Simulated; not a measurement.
input.yaml

```yaml
crystal:
  lattice:
    - [-4.5229131174, 4.5312515914, 1.8672926951]
    - [4.5312515914, -4.5229131174, 1.8672926951]
    - [2.3701140342, 2.3701140342, -1.8520207646]
  atoms:
    - { symbol: Na, position: [0.000164548, 0.999835452, 1.0] }
    - { symbol: Na, position: [0.749835452, 0.250164548, 0.5] }
hamiltonian:
  xc: pbe
  pseudopotentials:
    kind: paw
    paw:
      Na: "pseudopotentials/Na.paw"
basis:
  ecutwfc: 420
  fft_grid_basis: typed
kpoints:
  mp_grid: { grid: [11, 11, 11], shift: [0, 0, 0] }
magnetization:
  spin_polarized: false
scf:
  occupations: { method: fermi_dirac, width: 0.1 }
  lower_state_search: "off"
output:
  stress: true
```

and its output:

```
Engine: dft, x86_64-unknown-linux-gnu
Pseudopotentials: kind: paw
Pseudopotential: Na, paw, valence charge 9, recommended cutoff 420 eV (normal) 
Functional definition: PBE
  parameter kappa = 0.804
  parameter beta = 0.06672455060314922
  exchange = pbe_x(kappa = kappa, mu = beta*pi^2/3)
  correlation = pbe_c(beta = beta)
Crystal: 2 atoms, lattice volume = 80.282 Å³
Basis set: ecut = 420 eV, 1565 PW (Γ)
Bands: 13, of which v1, the nominal top of the filled ones, is band 9 counted from 1 (8 counted from 0)
Symmetry: 4 space group operations
Space group: C2/c (ITA 15), of the structure as read, at distance tolerance 4.3e-5 Å
k-points: 366 of 1331
Non-local potential: Na, projectors of the file, l = 0: 3, l = 1: 2, l = 2: 1
PAW form: soft (Blöchl's): semilocal exchange-correlation on the pseudo side does not see the compensation charge
PAW one-centre angular grid: Na, 110 points (default); XC on 64 Gauss nodes
Initial density: superposition of atomic densities (neutral atoms: chi_scale 0, normalization atom), corrected by the library's trained network
Initial wavefunctions: pseudopotential atomic-orbital guess
Functional: x = pbe(κ = 0.804, μ = 0.2195149727645171), c = pbe(β = 0.06672455060314922)
SCF iter   1: F=—  HF=-2972.822165 eV  |F-HF|=—  |Δ(HF+E_count)|=         —  Δρ=5.34e-4  dr2=1.29e-4  ethr=1.77e-3  ⟨swp⟩=4.1  Hψ=24035  notcnv=0
SCF iter   2: F=—  HF=-2972.821588 eV  |F-HF|=—  |Δ(HF+E_count)|=   5.78e-4  Δρ=2.20e-4  dr2=4.11e-5  ethr=7.18e-7  ⟨swp⟩=2.1  Hψ=10874  notcnv=0
SCF iter   3: F=—  HF=-2972.821633 eV  |F-HF|=—  |Δ(HF+E_count)|=   4.49e-5  Δρ=1.23e-4  dr2=1.91e-5  ethr=2.28e-7  ⟨swp⟩=2.1  Hψ=7360  notcnv=0
SCF iter   4: F=—  HF=-2972.821654 eV  |F-HF|=—  |Δ(HF+E_count)|=   2.14e-5  Δρ=5.71e-5  dr2=2.35e-6  ethr=1.06e-7  ⟨swp⟩=2.8  Hψ=7557  notcnv=0
SCF iter   5: F=—  HF=-2972.821655 eV  |F-HF|=—  |Δ(HF+E_count)|=   3.94e-7  Δρ=1.77e-5  dr2=1.25e-7  ethr=1.30e-8  ⟨swp⟩=2.0  Hψ=7515  notcnv=0
SCF iter   6: F=-2972.821654 eV  HF=-2972.821654 eV  |F-HF|=9.84e-9  |Δ(HF+E_count)|=   5.16e-8  Δρ=6.23e-6  dr2=1.79e-8  ethr=5.56e-10  ⟨swp⟩=3.7  Hψ=13317  notcnv=0
SCF 1 converged in 6 iterations: F = -2972.821654 eV  dr2 = 1.79e-8
SCF converged after 6 iterations
Free energy (F): -2972.821654 eV
Harris-Foulkes:  -2972.821654 eV  (|F-HF|=9.84e-9)
Internal energy: -2972.788482 eV  (E = F + TS)
E sigma→0 (E₀):  -2972.805068 eV
Entropy (-TS):   -0.033173 eV (-16.586 meV/atom)
Fermi energy:    1.426641 eV
--- Per-component energies (eV) ---
  E_band       = -489.078979
  E_kinetic    = 239.999127
  E_local      = -2933.711894  (includes V_loc(G=0)·N_el)
  E_nonlocal   = 230.116066
  E_hartree    = 1076.317926
  E_xc         = -76.467106
  E_vxc        = -98.241997  (∫ρ·V_xc dr)
  E_paw        = -526.335179  (= ΣΔE_a)
  E_vpaw       = -79.880493  (= ΣTr[D̂ρ^β])
  E_aug_tail   = -0.000060  (compensation charges beyond the density's cutoff)
  E_ewald      = -982.707360
  E_smearing   = -0.033173  (= −TS)
  E_closure    = -0.000000  (closes the sum)
  Σ components = -2972.821654   (vs F -2972.821654, Δ=0.00e0)
--- Stress (GPa, compression-positive) ---
       -0.449961       0.050029      -0.013153
        0.050029      -0.449961      -0.013153
       -0.013153      -0.013153      -0.579920
  P = ⅓ Tr σ = -0.4933 GPa (-4.933 kbar)
```

Command:

```sh
dft run input.yaml --threads 1 --pin off --max-ram 3584MiB --backend cpu --events-out ev --progress --plain --runs-dir out
```

On 1 thread of Intel(R) Xeon(R) Platinum 8259CL CPU @ 2.50GHz (Skylake/Cascade Lake) (shared host) this took about 24 s of wall time and 22 s of CPU time.
